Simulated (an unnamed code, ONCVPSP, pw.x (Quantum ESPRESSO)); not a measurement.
pw.x on bcc W: one setting changed

Potential: optimised norm-conserving Vanderbilt (ONCV), ONCVPSP 4.0.1.1 (patched build), PBE; core [Kr] 4d10 4f14, reference 5s2 5p6 5d4 6s2; waves: 5s+6s: rc 1.90 bohr, ncon 4, nbas 9, qcut 5.6 1/bohr, 2 projectors; 5p: rc 1.60 bohr, ncon 4, nbas 8, qcut 7.9 1/bohr, 2 projectors, debl 0.2 Ha; 5d: rc 2.20 bohr, ncon 4, nbas 8, qcut 7.4 1/bohr, 2 projectors, debl 2.7 Ha; local part: polynomial inside 1.25 bohr (lpopt 5, dvloc0 -1 Ha); core correction: Teter function, fcfact 1.75, rcfact 1.25. In the p channel the program set the typed energies aside and used -1.588, 0.250 Ha.

The reference run (k-mesh 14³, cutoffs 65/260 Ry, Fermi–Dirac 0.01 Ry, mixing_beta 0.4, conv_thr 1e-9, no spin) gives -3.37 GPa at 16.130 Å³/atom, where all-electron LAPW gives 0.30 GPa. This run, with its own iteration cap, changes k-mesh points per axis to 1, a wrong or extreme entry chosen on purpose.

```
&control
  calculation='scf', prefix='x', pseudo_dir='./', outdir='./tmp', tstress=.true., disk_io='none'
/
&system
  ibrav=0, nat=1, ntyp=1, ecutwfc=65, ecutrho=260, nbnd=15,
  occupations='smearing', smearing='fd', degauss=0.01
/
&electrons
  conv_thr=1e-09, mixing_beta=0.4, electron_maxstep=70
/
ATOMIC_SPECIES
W 1.0 W.UPF
CELL_PARAMETERS angstrom
  -1.59168867 1.59168867 1.59168867
  1.59168867 -1.59168867 1.59168867
  1.59168867 1.59168867 -1.59168867
ATOMIC_POSITIONS crystal
W 0.0000 0.0000 0.0000
K_POINTS automatic
1 1 1 0 0 0
```

```bash
pw.x < W.scf.in > W.scf.out
```

Q: How does the run end?

A: It converges in 7 iterations; the free energy moves by -682.3 meV/atom and the pressure by +119.26 GPa. The result is not a property of the crystal.

```
Message from routine setup:
     using ibrav=0 with symmetry is DISCOURAGED, use correct ibrav instead
     lattice parameter (alat)  =       5.2098  a.u.
     unit-cell volume          =     108.8506 (a.u.)^3
     number of electrons       =        14.00
     number of Kohn-Sham states=           15
     kinetic-energy cutoff     =      65.0000  Ry
     charge density cutoff     =     260.0000  Ry
     scf convergence threshold =      1.0E-09
     Exchange-correlation= PBE
     number of k points=     1  Fermi-Dirac smearing, width (Ry)=  0.0100
     iteration #  1     ecut=    65.00 Ry     beta= 0.40
     total energy              =    -140.60117136 Ry
     estimated scf accuracy    <       0.10275098 Ry
     iteration #  2     ecut=    65.00 Ry     beta= 0.40
     total energy              =    -140.59910284 Ry
     estimated scf accuracy    <       0.03533020 Ry
     iteration #  3     ecut=    65.00 Ry     beta= 0.40
     total energy              =    -140.59947700 Ry
     estimated scf accuracy    <       0.00021776 Ry
     iteration #  4     ecut=    65.00 Ry     beta= 0.40
     total energy              =    -140.59951770 Ry
     estimated scf accuracy    <       0.00000586 Ry
     iteration #  5     ecut=    65.00 Ry     beta= 0.40
     total energy              =    -140.59951938 Ry
     estimated scf accuracy    <       0.00000069 Ry
     iteration #  6     ecut=    65.00 Ry     beta= 0.40
     total energy              =    -140.59951944 Ry
     estimated scf accuracy    <          3.4E-09 Ry
     iteration #  7     ecut=    65.00 Ry     beta= 0.40
     the Fermi energy is    21.8562 ev
!    total energy              =    -140.59951944 Ry
     estimated scf accuracy    <          6.5E-10 Ry
     smearing contrib. (-TS)   =      -0.03819085 Ry
     The total energy is F=E-TS. E is the sum of the following terms:
     one-electron contribution =     -20.44512902 Ry
     hartree contribution      =      18.25025408 Ry
     xc contribution           =     -19.79531257 Ry
     ewald contribution        =    -118.57114109 Ry
     convergence has been achieved in   7 iterations
          total   stress  (Ry/bohr**3)                   (kbar)     P=     1158.95
     Message from routine punch:
     Nothing written, as per user request (disk_io='none')
```

The run took about 0.4 s on one core of a shared host (Neoverse-V2, 96 threads, 742 GiB, load 42).

Quantum ESPRESSO was version 7.5.
